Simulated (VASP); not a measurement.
The system is GdS.

```
CELL_PARAMETERS angstrom
0.00000 3.04619 3.04619
3.04619 0.00000 3.04619
3.04619 3.04619 0.00000
ATOMIC_POSITIONS crystal
Gd 0.00000 0.00000 0.00000
S 0.25000 0.25000 0.25000
```

The cell comes from a database or a generator and needn't be the stable form of this composition.

Base run:

```yaml
Program: VASP 6.6.1
Functional: LDA
Potentials_or_basis: VASP PAW PBE potentials, release 64 (Gd, S)
Cutoff: 520 eV
k_mesh: 5 × 5 × 5
Occupations: gaussian, width 0.05 eV
Spin: collinear spin, ferromagnetic start
Starting_moments: "[7.0, 0.0] μB"
Fixed_moment: 3 μB
```

Its results: pressure 0.9 GPa; net moment 3.00 μB per cell; site moments Gd +3.37; S -0.01 μB.

Problem. The run is repeated on the same cell with these changes: fixed moment from 3 μB to none; further incar settings from ALGO = Fast; EDIFF = 1e-06; NBANDS = 23 to ALGO = Normal; EDIFF = 1e-07. What comes out?

Solution. Pressure 0.5 GPa; net moment 6.69 μB per cell; site moments Gd +6.60; S -0.04 μB.

Caveats: the PAW data sets were made with another functional, which shifts forces and pressure a little; a cell with one magnetic atom can't hold antiferromagnetic order, which such compounds often take; the moment is held away from its start (some runs); the total moment is fixed, so each spin has its own Fermi level (some runs).

Timing: of two timed runs behind this (LDA single point; inputs of 2 atoms), the shorter took 17 s of wall time and the longer 32 s, on one MPI rank of Intel Xeon 6975P-C (Granite Rapids). Launch command: `mpirun -np 1 vasp_std > vasp.out`. The hosts were shared with other jobs.
